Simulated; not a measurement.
A strain series on LuP (zincblende): biaxial in x and y, z held

LuP (zincblende), relaxed with r2SCAN, then strained (biaxial in x and y, z held; changes of length per length, axes as in the cell below) with the atoms relaxed again within the symmetry that is left. It is cubic, F-43m (No. 216); a = 6.137 Å in the conventional setting, 28.90 Å³ an atom. Around Lu lie 4 P at 2.66 Å; around P lie 4 Lu at 2.66 Å. All values are calculated for a non-magnetic cell, which may be hypothetical.

```yaml
crystal:
  lattice:
    - [0.00000, 3.06875, 3.06875]
    - [3.06875, 0.00000, 3.06875]
    - [3.06875, 3.06875, 0.00000]
  atoms:
    - { symbol: Lu, position: [0.00000, 0.00000, 0.00000] }
    - { symbol: P, position: [0.25000, 0.25000, 0.25000] }
```

Gaps are the least over each mesh (PBE 8×8×8, r2SCAN 8×8×8 when unstrained) and the special points, which keep their unstrained names; stress is the change from the unstrained cell, compression positive.

```tsv
strain (%)	gap, PBE (eV)	gap, r2SCAN (eV)	edges, r2SCAN	in-plane stress, r2SCAN (GPa)	energy rise, r2SCAN (meV/atom)
-5.01	1.261	1.565	X	+7.77	64.0
-2.72	1.464	1.770	X	+3.90	18.1
-2.47	1.485	1.791	X	+3.51	14.9
0.0	1.677	1.984	X	0.00	0.0
```

Spin-orbit coupling is left out.

Wall-clock times with 2 atoms in the input: PBE single point (4 runs), 2.5 to 10 s each; r2SCAN single point (4 runs), 5.8 to 21 s each. They ran on 2 to 4 threads (processor not recorded). This isn't a like-for-like benchmark. The program was a development build.
